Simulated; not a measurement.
## Ca started on a Mg site and a Mg vacancy, 7.30 Å apart on the ideal sites in rocksalt MgO, 63 atoms, charge 0

Computed with DFT, PBEsol, PAW, plane waves.

Command:

```sh
dft run in.yaml --threads 8 --pin off --max-ram 13300MiB --runs-dir r --events-out ev --progress --plain
```

The input less its lattice and atoms:

```yaml
crystal:
  symmetry: { detect: false }
kpoints:
  mp_grid: { grid: [1, 1, 1], shift: [0.25, 0.25, 0.25] }
hamiltonian:
  xc: pbesol
scf:
  occupations: { method: fermi_dirac, width: 0.01 }
relax:
  f_tol: 0.03
  max_steps: 80
  escape_saddle: false
  adjacent_minimum: "off"
output:
  forces: true
  eigenvalues: true
  populations: true
```

Start:

```
O Mg Ca
1.0
     8.42881    0.00000    0.00000
     0.00000    8.42881    0.00000
     0.00000    0.00000    8.42881
O Mg Ca
32 30 1
Direct
  0.24709 0.00188 0.99567
  0.24469 0.00065 0.50131
  0.25031 0.50192 0.99954
  0.24938 0.50085 0.50166
  0.75051 0.00401 0.00050
  0.74937 0.99932 0.49733
  0.74824 0.49503 0.00143
  0.74784 0.49486 0.49656
  0.99891 0.24780 0.99873
  0.99786 0.24478 0.50023
  0.99704 0.74916 0.99974
  0.00186 0.74821 0.49879
  0.49716 0.25187 0.00059
  0.50162 0.24805 0.50889
  0.50290 0.74541 0.99986
  0.49903 0.75407 0.50236
  0.00060 0.99659 0.25202
  0.99963 0.99744 0.74682
  0.00058 0.50088 0.24976
  0.00174 0.50037 0.74930
  0.49884 0.00099 0.24859
  0.50046 0.99983 0.74814
  0.49979 0.50117 0.24544
  0.49942 0.49843 0.74920
  0.24863 0.25070 0.25042
  0.24887 0.24859 0.74700
  0.25135 0.74754 0.24733
  0.24500 0.75254 0.75114
  0.75111 0.24987 0.24642
  0.75206 0.24721 0.75299
  0.74934 0.75536 0.25216
  0.74852 0.74616 0.74964
  0.00405 0.99892 0.50091
  0.00181 0.50021 0.00231
  0.00246 0.50221 0.49695
  0.49517 0.00006 0.00122
  0.50029 0.99611 0.49993
  0.50400 0.49558 0.00369
  0.24687 0.24714 0.00052
  0.24729 0.24836 0.50081
  0.25180 0.74966 0.00040
  0.25271 0.75221 0.49899
  0.75209 0.24627 0.00110
  0.75189 0.24685 0.49849
  0.74923 0.75006 0.00029
  0.75149 0.74953 0.49341
  0.24506 0.00046 0.24837
  0.25164 0.00176 0.75103
  0.25268 0.49724 0.25159
  0.24967 0.50393 0.75142
  0.75078 0.00349 0.24822
  0.75103 0.00474 0.74497
  0.75240 0.49902 0.25093
  0.74682 0.50115 0.74942
  0.00142 0.25046 0.24710
  0.99914 0.25000 0.74605
  0.00426 0.75243 0.25185
  0.99601 0.75133 0.74746
  0.50330 0.24662 0.25293
  0.50075 0.25439 0.74679
  0.49954 0.74828 0.24910
  0.50206 0.75276 0.74805
  0.50003 0.49566 0.50032
```

Steps:

```json
{"step": "start", "energy less the first (eV)": "0.000", "largest force component (eV/Å)": "2.344"}
{"step": "1", "energy less the first (eV)": "-1.245", "largest force component (eV/Å)": "0.802"}
{"step": "2", "energy less the first (eV)": "-1.766", "largest force component (eV/Å)": "0.095"}
{"step": "3", "energy less the first (eV)": "-1.768", "largest force component (eV/Å)": "0.045"}
{"step": "4", "energy less the first (eV)": "-1.769", "largest force component (eV/Å)": "0.007"}
```

A structure on the way, about -1.77 eV from the start:

```xyz
63
Lattice="8.4288 0.0000 0.0000 0.0000 8.4288 0.0000 0.0000 0.0000 8.4288" Properties=species:S:1:pos:R:3 pbc="T T T"
O     2.2062    8.4276    8.4277
O     2.0997    8.4259    4.2125
O     2.0965    4.2162    8.4262
O     2.0093    4.2113    4.2130
O     6.2234    8.4256    8.4237
O     6.3279    8.4247    4.2074
O     6.3288    4.2088    8.4258
O     6.4194    4.2093    4.2089
O     0.0015    2.2020    0.0008
O     0.0002    2.0959    4.2140
O     8.4251    6.2214    8.4241
O     8.4278    6.3239    4.2077
O     4.2153    2.0982    8.4256
O     4.2143    2.0059    4.2142
O     4.2138    6.3261    8.4235
O     4.2121    6.4155    4.2096
O     0.0021    8.4280    2.2043
O     8.4272    8.4240    6.2205
O     0.0010    4.2144    2.0972
O     8.4260    4.2082    6.3266
O     4.2168    8.4270    2.0962
O     4.2124    8.4253    6.3247
O     4.2129    4.2121    2.0056
O     4.2129    4.2107    6.4150
O     2.1079    2.1048    2.1060
O     2.1050    2.1031    6.3211
O     2.1059    6.3219    2.1027
O     2.1025    6.3192    6.3189
O     6.3238    2.1030    2.1037
O     6.3220    2.1006    6.3193
O     6.3222    6.3197    2.1008
O     6.3211    6.3178    6.3161
Mg    0.0014    8.4245    4.2099
Mg    8.4273    4.2105    8.4257
Mg    0.0002    4.2127    4.2127
Mg    4.2138    8.4276    8.4244
Mg    4.2140    8.4257    4.2103
Mg    4.2157    4.2110    8.4250
Mg    2.0552    2.0513    8.4245
Mg    2.0764    2.0750    4.2158
Mg    2.0528    6.3755    8.4241
Mg    2.0763    6.3484    4.2118
Mg    6.3778    2.0493    8.4252
Mg    6.3532    2.0734    4.2122
Mg    6.3700    6.3723    8.4247
Mg    6.3511    6.3492    4.2070
Mg    2.0550    8.4261    2.0497
Mg    2.0522    8.4259    6.3756
Mg    2.0769    4.2133    2.0738
Mg    2.0754    4.2126    6.3490
Mg    6.3788    8.4259    2.0510
Mg    6.3705    8.4260    6.3672
Mg    6.3531    4.2136    2.0735
Mg    6.3510    4.2103    6.3476
Mg    0.0018    2.0522    2.0546
Mg    0.0007    2.0494    6.3729
Mg    0.0017    6.3749    2.0474
Mg    8.4278    6.3700    6.3699
Mg    4.2163    2.0743    2.0735
Mg    4.2135    2.0734    6.3463
Mg    4.2141    6.3494    2.0714
Mg    4.2107    6.3488    6.3466
Ca    4.2152    4.2109    4.2101
```

End:

```
O Mg Ca
1.0
     8.42881    0.00000    0.00000
     0.00000    8.42881    0.00000
     0.00000    0.00000    8.42881
O Mg Ca
32 30 1
Cartesian
  2.2130 8.4273 8.4268
  2.1021 8.4270 4.2136
  2.1020 4.2140 8.4264
  2.0082 4.2136 4.2132
  6.2153 8.4244 8.4240
  6.3261 8.4248 4.2086
  6.3261 4.2090 8.4243
  6.4199 4.2093 4.2088
  0.0012 2.2101 8.4268
  0.0008 2.0996 4.2134
  8.4270 6.2129 8.4240
  8.4273 6.3236 4.2087
  4.2164 2.0996 8.4264
  4.2161 2.0058 4.2132
  4.2118 6.3234 8.4243
  4.2120 6.4173 4.2089
  0.0010 8.4273 2.2099
  8.4271 8.4246 6.2122
  0.0008 4.2139 2.0988
  8.4274 4.2091 6.3231
  4.2165 8.4269 2.0989
  4.2117 8.4248 6.3230
  4.2160 4.2136 2.0051
  4.2120 4.2095 6.4168
  2.1077 2.1051 2.1046
  2.1053 2.1028 6.3229
  2.1053 6.3235 2.1021
  2.1021 6.3203 6.3199
  6.3259 2.1028 2.1021
  6.3228 2.0996 6.3198
  6.3227 6.3201 2.0992
  6.3205 6.3179 6.3172
  8.4286 8.4258 4.2110
  8.4284 4.2114 8.4252
  8.4284 4.2118 4.2111
  4.2141 8.4260 8.4252
  4.2139 8.4260 4.2108
  4.2144 4.2113 8.4253
  2.0568 2.0542 8.4251
  2.0777 2.0752 4.2160
  2.0524 6.3733 8.4253
  2.0765 6.3491 4.2109
  6.3761 2.0495 8.4253
  6.3517 2.0741 4.2109
  6.3709 6.3688 8.4256
  6.3504 6.3480 4.2060
  2.0566 8.4258 2.0533
  2.0523 8.4260 6.3727
  2.0778 4.2166 2.0744
  2.0766 4.2115 6.3486
  6.3759 8.4259 2.0495
  6.3712 8.4259 6.3680
  6.3518 4.2116 2.0733
  6.3503 4.2065 6.3472
  8.4284 2.0542 2.0537
  8.4285 2.0497 6.3725
  8.4284 6.3732 2.0491
  8.4285 6.3690 6.3684
  4.2192 2.0753 2.0745
  4.2142 2.0739 6.3485
  4.2139 6.3493 2.0733
  4.2088 6.3477 6.3472
  4.2141 4.2116 4.2108
```

The calculation finished and met its thresholds.

Time: 29 s of wall time on 8 threads of a Platinum 8259CL processor, on a host shared with other runs; peak host memory 1.5 GiB.

(1) How much energy did the relaxation gain, and which atom moved most?

The run had no spin, and a state with a moment may lie lower. The one k point has no symmetry partners, which can distort the end along one axis.

Results:

(1) 1.77 eV in 4 steps, from a start with small random displacements; atom 1 (O) moved 0.14 Å, the median atom 0.05 Å (drift of the whole cell removed).

Hardware: 8 threads of Intel Xeon Platinum 8259CL. The machine was shared, and the program was a development build.
